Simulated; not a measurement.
# NaAu2: a short molecular-dynamics run

A trajectory of NaAu2, a defect cell with 6 atoms that was not relaxed first: 20 steps of 1.5 fs under a Langevin thermostat at 2000 K.

Program: an electronic-structure code. Level of theory: DFT PBE, plane waves, PAW, scalar-relativistic, no spin polarisation. These are calculated values, not measurements.

### Step 1. Starting point

The cell holds 6 atoms (Au4Na2): a = 5.652 Å, b = 5.578 Å, c = 5.522 Å, α = 56.38°, β = 57.49°, γ = 60.15°.

As a file:

```xyz
6
Lattice="0.0338 4.0664 3.9257 4.0318 0.1059 3.8536 3.9205 3.8830 0.2173" Properties=species:S:1:pos:R:3 pbc="T T T"
Na    4.0362    0.1275    3.8470
Au    1.9691    2.0232    1.9879
Au    5.0116    5.0315    5.0153
Au    4.9197    2.9513    3.0257
Na    3.0428    3.1336    4.8089
Au    2.9886    4.9950    3.0807
```

### Step 2. Molecular dynamics

input.yaml reads:

```yaml
crystal:
  lattice:
    - [0.033807, 4.066424, 3.92569]
    - [4.031805, 0.105902, 3.853596]
    - [3.920455, 3.882978, 0.217253]
  atoms:
    - { symbol: Na, position: [0.001206, 0.996815, 0.004392] }
    - { symbol: Au, position: [0.253166, 0.243889, 0.249262] }
    - { symbol: Au, position: [0.624306, 0.630247, 0.624792] }
    - { symbol: Au, position: [0.124691, 0.623614, 0.612473] }
    - { symbol: Na, position: [0.617978, 0.610279, 0.143197] }
    - { symbol: Au, position: [0.62619, 0.126164, 0.627171] }
kpoints:
  mp_grid: { grid: [3, 3, 4] }
magnetization:
  spin_polarized: false
scf:
  occupations: { method: cold, width: 0.15 }
hamiltonian:
  pseudopotentials: { kind: paw }
  xc: pbe
basis:
  ecutwfc: 420
md:
  timestep: 1.5
  n_steps: 20
  ensemble: nvt_langevin
  temperature: 2000.0
  initial_velocities: maxwell_boltzmann
  seed: 276878
```

Started as:

```console
> dft run input.yaml --threads 2 --pin off --max-ram 2560MiB --backend cpu --events-out ev --progress --plain --runs-dir out
```

**Question.** What will these runs give? Wanted: temperature, first and last step; temperature, second half; potential energy, second half; mean square displacement, second half.

As calculated:

```
                             quantity                             value
                               length                20 steps of 1.5 fs
     temperature, first and last step                   1667 and 1949 K
             temperature, second half  mean 1845 K, from 1621 to 2021 K
        potential energy, second half       +50 meV/atom from the start
mean square displacement, second half             Na 0.072, Au 0.011 Å²
```

What this shows: Against a set 2000 K the second half averages 1845 K with a spread of 103 K (in equilibrium 6 atoms would scatter by about 667 K, over a far longer run). The farthest move is 0.38 Å, against a mean nearest distance of 2.7 Å at the start: no atom has changed site so far. 30 fs on 6 atoms is far too short and small for converged averages. The k-mesh is coarse for this cell.

Time and hardware: the run behind this (6 atoms in its input) needed 85 s of wall time on 2 threads of Arm Neoverse V2. The host was shared, and the program was a development build.
